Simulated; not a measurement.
# NaGdS2 (NaFeO2 type): other levels of theory at one geometry

The task here is to estimate one member of a computed series from the others.

Program: an electronic-structure code. Level of theory: DFT at several levels, plane waves, PAW. These are calculated values, not measurements.

16 further runs of the same task are left out: 3 that didn't finish, 13 set aside as unsound or not needed.

### The system as given

Symmetry: R-3m, No. 166, trigonal system. The conventional cell has a = 4.038 Å, b = 4.038 Å, c = 20.072 Å, α = 90.00°, β = 90.00°, γ = 120.00°. Na (site symmetry -3m) is surrounded by 6 S at 2.95 Å. Gd (site symmetry -3m) has 6 S at 2.79 Å as nearest neighbours. S (site symmetry 3m) is surrounded by 3 Gd at 2.79 Å and 3 Na at 2.95 Å.

Coordinates:

```xyz
4
Lattice="2.0188 1.1655 6.6907 -2.0188 1.1655 6.6907 0.0000 -2.3311 6.6907" Properties=species:S:1:pos:R:3 pbc="T T T"
Na    0.0000    0.0000   10.0361
Gd    0.0000    0.0000    0.0000
S     0.0000    0.0000    5.1601
S     0.0000    0.0000   14.9121
```

This cell comes from an earlier session at PBE+U (U_eff = 6 eV on Gd 4f): 23.614 Å³/atom at -0.01 GPa, on a 8×8×8 mesh, mesh gap 1.99 eV, moments in the atoms' spheres Gd 6.98 μB.

Levels to run: PBE+U with U = 1 eV on Gd 4f; PBE+U with U = 2 eV on Gd 4f; PBE+U+SOC with U = 6 eV on Gd 4f, moments along [001]. Hardware: 2 threads of an Arm CPU, shared host.

The first run:

File input.yaml:

```yaml
crystal:
  lattice:
    - [2.018771334, 1.1655381733, 6.6907342018]
    - [-2.018771334, 1.1655381733, 6.6907342018]
    - [0.0, -2.3310763462, 6.6907342019]
  atoms:
    - { symbol: Na, position: [0.5, 0.5, 0.5] }
    - { symbol: Gd, position: [0.0, 0.0, 0.0], spin: 7.68 }
    - { symbol: S, position: [0.2570754548, 0.2570754548, 0.2570754548] }
    - { symbol: S, position: [0.7429245452, 0.7429245452, 0.7429245452] }
basis:
  ecutwfc: 420
  ecutrho_ratio: 4
kpoints:
  mp_grid: { grid: [8, 8, 8] }
hamiltonian:
  xc: pbe
  hubbard: { sites: [{ species: Gd, l: f, u_eff: 1.0 }] }
scf:
  occupations: { method: gaussian, width: 0.05 }
  lower_state_search: "off"
output:
  forces: true
  stress: true
  eigenvalues: true
  populations: true
  hubbard: { sites: [{ species: Gd, l: f }] }
  dos: { projected: true, de: 0.02 }
magnetization:
  spin_polarized: true
checkpoint:
  read: start.run
  write: ck
  compress: false
  write_wavefunctions: false
  write_every: 100000
```

start.run holds the state of a PBE+U run on this cell.

Among the steps run: PBE+U with U = 1 eV on Gd 4f; PBE+U with U = 2 eV on Gd 4f; Seeding on a coarse mesh: PBE+U+SOC with U = 6 eV on Gd 4f, moments along [001]; PBE+U+SOC with U = 6 eV on Gd 4f, moments along [001].

One of the session's tables, all rows but one given; the rest of the session is left out.

```
                                                level  gap on the mesh (eV)  pressure (GPa)  largest spin moment (μB)
                         PBE+U with U = 6 eV on Gd 4f                  1.99             0.0                      6.98
                         PBE+U with U = 1 eV on Gd 4f                  2.02            -0.3                      6.92
                         PBE+U with U = 2 eV on Gd 4f                     ?               ?                         ?
PBE+U+SOC with U = 6 eV on Gd 4f, moments along [001]                  1.94             0.0                      6.93
```

Estimate the missing values for PBE+U with U = 2 eV on Gd 4f.

**Answer.** gap on the mesh (eV): 2.01; pressure (GPa): -0.2; largest spin moment (μB): 6.94. In the column «gap on the mesh (eV)» it lies between PBE+U with U = 6 eV on Gd 4f (1.99) and PBE+U with U = 1 eV on Gd 4f (2.02).

The pressure runs from -0.3 GPa (PBE+U with U = 1 eV on Gd 4f) to 0.0 GPa (PBE+U with U = 6 eV on Gd 4f); a negative pressure means that level wants a smaller cell, a positive one a larger cell. The gap is widest with PBE+U with U = 1 eV on Gd 4f (2.02 eV) and narrowest with PBE+U+SOC with U = 6 eV on Gd 4f, moments along [001] (1.94 eV). Runs that start from the base's state can stay on it, so another U may have a lower state that wasn't reached. Total energies of different levels have different zeros and can't be compared.

Limits of these values: Warnings in the runs' records: stress scf threshold loose, stability check not made.

Cost: 5 timed runs behind this (inputs of 4 atoms) took 21 to 93 s of wall time each (median 68 s), on 2 threads (processor not recorded). Of these: PBE+U single point (2 runs), 21 to 31 s each; PBE+U single point with spin-orbit coupling (2 runs), 68 to 93 s each. This isn't a like-for-like benchmark. The program was a development build.
